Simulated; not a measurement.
GdIn₃ in the AuCu3-type structure

The computed numbers are results of PBE, scalar-relativistic (collinear spin) in a plane-wave PAW code at 420 eV, 8×8×8 k-mesh, Gaussian smearing of 0.05 eV; PAW files: the program's generated set soft_2.

```
Gd In
1.0
     4.67646    0.00000    0.00000
     0.00000    4.67646    0.00000
     0.00000    0.00000    4.67646
Gd In
1 3
Direct
  0.00000 0.00000 0.00000
  0.00000 0.50000 0.50000
  0.50000 0.50000 0.00000
  0.50000 0.00000 0.50000
```

This is a trial structure made by placing the elements on a prototype's sites, so it needn't be the stable form.

The geometry is fixed. Moments are started on Gd in several ways. q is the propagation vector of an order in a doubled cell, in units of this cell's reciprocal vectors; doubled cells take an equivalent mesh or are counted from a ferromagnetic run in the same cell, unless said otherwise. Energies count from the first row, the state in which the cell was relaxed.

The starts:
- ferromagnetic
- no spin polarisation
- antiparallel, q = (0, 0, 1/2)
- antiparallel, q = (0, 1/2, 1/2)
- antiparallel, q = (1/2, 1/2, 1/2)

Which start ends lowest?

Lowest: antiparallel, q = (0, 1/2, 1/2), though «antiparallel, q = (0, 0, 1/2)» lies within 1.3 meV/atom, too near to part.

```tsv
start	largest typed moment (μB)	ΔE (meV/atom)	gap on the mesh (eV)	P (GPa)	final spin moments (μB)
ferromagnetic	7.69	0.0	metal	0.0	Gd 7.00
no spin polarisation	0.00	1854.7	metal	-0.4	none
antiparallel, q = (0, 0, 1/2)	7.00	-3.5	metal	-0.1	Gd 7.02, -7.02
antiparallel, q = (0, 1/2, 1/2)	7.00	-4.8	metal	-0.1	Gd 7.05, -7.05
antiparallel, q = (1/2, 1/2, 1/2)	7.00	1.0	metal	0.0	Gd 7.00, -7.00
```

The program noted a lower state or an instability beside: antiparallel, q = (1/2, 1/2, 1/2). The lower rows of the table may be what it saw.

The program marks the state without spin polarisation as possibly unstable.

The row without spin polarisation prices the pairing of the open shell's electrons, not a magnetic ordering energy.

Only orders that fit these small cells were tried, so the real crystal's order may be another.

Without a U the 4f levels of Gd lie too near the Fermi level, so their share of the states there, and what hangs on it, is overstated. Scalar-relativistic only: spin–orbit splittings of the heavy atoms' levels are missing. Site moments are of spin, integrated over atomic spheres.

The state of the open shells isn't shown to be the lowest.

Cost: 7 of the runs behind this (inputs of 4 to 8 atoms) took 10 s to 4.4 min of wall time each (median 21 s), on 2 threads of Arm Neoverse V2. Launch command: `dft run input.yaml --threads 2 --pin off --max-ram 2662MiB --backend cpu --events-out ev --progress --plain --runs-dir out`. The hosts were shared, so the times are rough. The program was a development build.
